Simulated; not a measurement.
Method: DFT PBE, scalar-relativistic, plane waves, PAW. All cells share a 420 eV cutoff and Γ-centred k meshes spaced at most about 0.3 Å⁻¹ (about 0.25 or finer for metals, 2π included). No spin polarisation.

Each guess is relaxed in cell and atoms at zero pressure, on a coarse mesh first where it starts far from rest and then on a converged one. The steps can't lower the symmetry of the start, but it can rise. Energies are static (0 K, no zero-point motion).

Two unrelaxed guesses for Sr3CuH2:

Guess 1.

```yaml
crystal:
  lattice:
    - [5.81660, 0.00000, 0.00000]
    - [-2.90830, 5.03732, 0.00000]
    - [0.00000, 0.00000, 4.90913]
  atoms:
    - { symbol: Sr, position: [0.43103, 0.00000, 0.00000] }
    - { symbol: Sr, position: [0.00000, 0.43103, 0.00000] }
    - { symbol: Sr, position: [0.56897, 0.56897, 0.00000] }
    - { symbol: Cu, position: [0.00000, 0.00000, 0.50000] }
    - { symbol: H, position: [0.00000, 0.00000, 0.83503] }
    - { symbol: H, position: [0.00000, 0.00000, 0.16497] }
```

Guess 2.

```yaml
crystal:
  lattice:
    - [5.37904, 0.00000, 0.00000]
    - [0.00000, 5.37904, 0.00000]
    - [0.00000, 0.00000, 4.79454]
  atoms:
    - { symbol: Sr, position: [0.00000, 0.50000, 0.00000] }
    - { symbol: Sr, position: [0.50000, 0.00000, 0.00000] }
    - { symbol: Sr, position: [0.50000, 0.50000, 0.00000] }
    - { symbol: Cu, position: [0.50000, 0.50000, 0.50000] }
    - { symbol: H, position: [0.00000, 0.00000, 0.50000] }
    - { symbol: H, position: [0.00000, 0.00000, 0.00000] }
```

**Question.** Do they relax into the same structure? If not, which is lower?

**Answer.** No. Guess 1 ends lower, by 1.11 eV/atom. Guess 1: P-62m at 24.0 Å³/atom → P-62m at 35.1 Å³/atom; Guess 2: P4/mmm at 23.1 Å³/atom → P4/mmm at 41.8 Å³/atom. Counting H atoms around Cu and Sr (those within 1.25 times the shortest such distance or 1.15 times the sum of covalent radii; a plus sign parts nearer from farther groups; the shortest distance is added where it is long for a bond; a slash parts the counts of unlike sites), the end of guess 1 has Sr 2, Cu 2 and the end of guess 2 has Sr 2 from 3.4 Å/4+8 from 4.9 Å, Cu 4+8 from 4.9 Å. End of guess 1. Conventional cell: a = 7.289 Å, c = 4.582 Å. Around Sr lie 2 H at 2.47 Å, 2 Cu at 3.28 Å and 6 Sr at 4.06–4.29 Å; Cu has 2 H at 1.51 Å, 2 H at 3.07 Å and 6 Sr at 3.28 Å; around H lie 1 Cu at 1.51 Å, 1 H at 1.57 Å and 3 Sr at 2.47 Å. End of guess 2. Conventional cell: a = 6.886 Å, c = 5.294 Å. Sr on a site of symmetry mmm has 2 H at 3.44 Å and 2 Sr at 3.44 Å; around Cu lie 2 Sr at 2.65 Å; H on its first site has 2 H at 2.65 Å (long contacts); 2 more sites not described.

Ends held by symmetry can be saddle points. With hydrogen, zero-point motion can shift such differences by 10 meV/atom or more.
